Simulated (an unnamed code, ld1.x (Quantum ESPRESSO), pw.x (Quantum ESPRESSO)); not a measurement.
**pw.x on sc Al: one setting changed**

Potential: norm-conserving RRKJ (Kleinman–Bylander form), ld1.x (Quantum ESPRESSO) 7.5, LDA (PW92); core [Ne], reference 3s2 3p1; waves: 3s (bound): rc 2.15 bohr; 3d channel at 0.05 Ry: rc 2.80 bohr; 3p (bound): rc 2.65 bohr; local part: the p channel; core correction: Bessel-smoothed model core inside 1.35 bohr; rho0 0.02.

The reference run (k-mesh 12³, cutoffs 50/200 Ry, Fermi–Dirac 0.01 Ry, mixing_beta 0.4, conv_thr 1e-9, no spin) gives 0.05 GPa at 19.228 Å³/atom, where all-electron LAPW gives 0.27 GPa. This run, with its own iteration cap, changes ecutwfc (ecutrho with it) to 5, a wrong or extreme entry chosen on purpose.

```
&control
  calculation='scf', prefix='x', pseudo_dir='./', outdir='./tmp', tstress=.true., disk_io='none'
/
&system
  ibrav=0, nat=1, ntyp=1, ecutwfc=5, ecutrho=20, nbnd=8,
  occupations='smearing', smearing='fd', degauss=0.01
/
&electrons
  conv_thr=1e-09, mixing_beta=0.4, electron_maxstep=70
/
ATOMIC_SPECIES
Al 1.0 Al.UPF
CELL_PARAMETERS angstrom
  2.67903284 0.00000000 0.00000000
  0.00000000 2.67903284 0.00000000
  0.00000000 0.00000000 2.67903284
ATOMIC_POSITIONS crystal
Al 0.0000 0.0000 0.0000
K_POINTS automatic
12 12 12 0 0 0
```

```bash
pw.x < Al.scf.in > Al.scf.out
```

How does the run end?

It converges in 7 iterations; the free energy moves by -943.6 meV/atom and the pressure by +43.09 GPa. The result is not a property of the crystal.

```
Message from routine setup:
     using ibrav=0 with symmetry is DISCOURAGED, use correct ibrav instead
     lattice parameter (alat)  =       5.0626  a.u.
     unit-cell volume          =     129.7570 (a.u.)^3
     number of electrons       =         3.00
     number of Kohn-Sham states=            8
     kinetic-energy cutoff     =       5.0000  Ry
     charge density cutoff     =      20.0000  Ry
     scf convergence threshold =      1.0E-09
     Exchange-correlation= PW
     number of k points=    84  Fermi-Dirac smearing, width (Ry)=  0.0100
     iteration #  1     ecut=     5.00 Ry     beta= 0.40
     total energy              =      -8.56455717 Ry
     estimated scf accuracy    <       0.00905101 Ry
     iteration #  2     ecut=     5.00 Ry     beta= 0.40
     total energy              =      -8.56412722 Ry
     estimated scf accuracy    <       0.00299261 Ry
     iteration #  3     ecut=     5.00 Ry     beta= 0.40
     total energy              =      -8.56417525 Ry
     estimated scf accuracy    <       0.00000560 Ry
     iteration #  4     ecut=     5.00 Ry     beta= 0.40
     total energy              =      -8.56417532 Ry
     estimated scf accuracy    <       0.00000040 Ry
     iteration #  5     ecut=     5.00 Ry     beta= 0.40
     total energy              =      -8.56417534 Ry
     estimated scf accuracy    <       0.00000001 Ry
     iteration #  6     ecut=     5.00 Ry     beta= 0.40
     total energy              =      -8.56417534 Ry
     estimated scf accuracy    <          1.4E-09 Ry
     iteration #  7     ecut=     5.00 Ry     beta= 0.40
     the Fermi energy is     6.3060 ev
!    total energy              =      -8.56417534 Ry
     estimated scf accuracy    <          5.3E-11 Ry
     smearing contrib. (-TS)   =      -0.00211581 Ry
     The total energy is F=E-TS. E is the sum of the following terms:
     one-electron contribution =       2.61385923 Ry
     hartree contribution      =       0.02376734 Ry
     xc contribution           =      -6.15573944 Ry
     ewald contribution        =      -5.04394666 Ry
     convergence has been achieved in   7 iterations
          total   stress  (Ry/bohr**3)                   (kbar)     P=      431.33
     Message from routine punch:
     Nothing written, as per user request (disk_io='none')
```

The run took about 0.3 s on one core of a shared host (Neoverse-V2, 96 threads, 742 GiB, load 69).
